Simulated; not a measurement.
MoSe2 in the 3R-MoS2 structure, relaxed with r2SCAN+rVV10. Space group R3m (No. 160), trigonal; a = 3.308 Å, c = 19.599 Å in the conventional setting, 20.64 Å³ an atom. Around Mo lie 6 Se at 2.53 Å; around Se lie 3 Mo at 2.53 Å.

The axes x, y and z are those of this cell:
```
CELL_PARAMETERS angstrom
1.65416 0.95503 6.53312
-1.65416 0.95503 6.53312
0.00000 -1.91005 6.53312
ATOMIC_POSITIONS crystal
Mo 0.99998 0.99998 0.99998
Se 0.41783 0.41783 0.41783
Se 0.24886 0.24886 0.24886
```

Unstrained: The PBE gap is indirect, 0.904 eV (T to Γ–S₀ (0.55 of the way from Γ)), below the direct gap of 1.460 eV at k = (-0.163, 0.163, -1/2). r2SCAN gives an indirect gap of 1.020 eV, from T to Γ–S₀ (0.55 of the way from Γ); the least direct gap is 1.553 eV at k = (-0.163, 0.163, -1/2). With HSE06 the valence top lies at T and the conduction bottom at Γ–S₀ (0.55 of the way from Γ), 1.408 eV higher; the smallest vertical gap, at k = (1/6, -1/2, -1/6), is 1.896 eV. Meshes: PBE 10×10×10, r2SCAN 10×10×10, HSE06 6×6×6. Strains are changes of length per length. After each strain the atoms were relaxed again with r2SCAN+rVV10 within the symmetry that the strain leaves, so tilts or polar shifts that break it weren't tested; points keep the names that they have in the unstrained zone. Simulation only: spin-unpolarised, and no claim that this is the phase found in nature.

(1) Apply isotropic -1.76 % on every length. How far does the gap move, against the unstrained cell?

Results:

(1) PBE: the gap goes from 0.904 to 0.832 eV (-0.072 eV). r2SCAN: the gap goes from 1.020 to 0.952 eV (-0.068 eV). HSE06: the gap goes from 1.408 to 1.320 eV (-0.088 eV).

The runs are scalar-relativistic, without spin-orbit coupling.

Where an edge lies off the special points, it is a point of the mesh or the k point where a search put PBE's edge or least direct gap, reused for the other functionals, whose own edges may lie a little apart.

Coordinates of k points refer to the reciprocal vectors of the primitive cell of the runs.

Wall-clock times with 3 atoms in the input: PBE single point (2 runs), 2.6 to 4.4 s each; r2SCAN single point (2 runs), 3.9 to 14 s each; HSE06 single point (2 runs), 66 s to 1.8 min each. They ran on 4 threads of AMD EPYC 9R45 (Zen 5) or Arm Neoverse V2. Launch command of the longest: `dft run input.yaml --threads 4 --pin off --max-ram 3686MiB --backend cpu --events-out ev --progress --plain --runs-dir out`. This isn't a like-for-like benchmark. The hosts were shared, and the program was a development build.
